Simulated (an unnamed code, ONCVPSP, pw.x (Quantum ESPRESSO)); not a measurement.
# Equation-of-state test of one ONCV potential (C)

```
Element                 : carbon
Generator               : ONCVPSP 4.0.1.1 (patched build)
Type                    : optimised norm-conserving Vanderbilt (ONCV)
Functional              : PBEsol
Relativity              : scalar-relativistic
Frozen core             : [He]
Valence charge          : 4
Reference configuration : 2s1.75 2p2.25
Partial waves           : 2s: rc 1.00 bohr, ncon 3, nbas 7, qcut 6.4 1/bohr, local; 2p: rc 2.55 bohr, ncon 3, nbas 7, qcut 6.9 1/bohr, 1 projector; d scattering state at 0.44 Ha: rc 2.25 bohr, ncon 3, nbas 6, qcut 5 1/bohr, 3 projectors, debl 0.8 Ha
Local potential         : the s channel
Core correction         : Teter function, fcfact 4.5, rcfact 1.25
```

Atomic tests: cutoffs needed: 19 Ha and 63 Ha (the cutoffs (Ha) at which the residual kinetic energy of the hardest occupied pseudo-wave falls to 1 and 0.1 mHa per electron); ghost test: no bound ghost flagged; no localised positive-energy state flagged; largest excitation error: +1099 meV (all-electron minus pseudo) for 2s1 2p0, out of 4 test configurations.

Crystal test: diamond C in pw.x 7.5, no spin, 13³ k-points, Fermi–Dirac smearing 0.01 Ry, cutoffs 145/580 Ry. The reference is all-electron LAPW (unnamed code) with the same functional, mesh and smearing; V0 and B0 come from Birch–Murnaghan fits to the pressures at five volumes. Errors are pseudo minus all-electron; Δ is the rms difference of the E(V) curves that follow from these fits, minima aligned, over ±6 % about the mean V0. Mesh and smearing are coarse, so the numbers serve the comparison and aren't converged zero-temperature values; the lattice is a test structure that the element need not adopt.

```json
{"V (Å³/atom)": "5.318", "P all-electron (GPa)": "26.60", "P pseudo (GPa)": "-15.47"}
{"V (Å³/atom)": "5.458", "P all-electron (GPa)": "13.07", "P pseudo (GPa)": "-24.37"}
{"V (Å³/atom)": "5.598", "P all-electron (GPa)": "1.03", "P pseudo (GPa)": "-32.30"}
{"V (Å³/atom)": "5.738", "P all-electron (GPa)": "-9.69", "P pseudo (GPa)": "-39.36"}
{"V (Å³/atom)": "5.878", "P all-electron (GPa)": "-19.23", "P pseudo (GPa)": "-45.64"}
```

All-electron: a0 = 3.554 Å (V0 = 5.61 Å³/atom), B0 = 450.3 GPa.

Pseudopotential: mean pressure error (GPa): -33.78. The pressure does not cross zero within the volumes sampled, so no fit is given. The largest radius (2.55 bohr) exceeds half the bond length (1.45 bohr), so the spheres overlap, which is one possible source of error among others. This is a poor potential for the solid.

Task: At the middle volume, how do free energy and pressure move when the wave cutoff is lowered (ecutrho kept at four times it)?

Result:

```csv
cutoff (Ry),shift of F (meV/atom),shift of P (GPa)
65,+6.6,-0.15
87,+2.1,-0.03
116,+1.4,+0.07
```

The run at the middle volume (84 k-points, 7 iterations) took about 43 s on one core of a shared host (Neoverse-N1, 64 threads, 124 GiB, load 59).
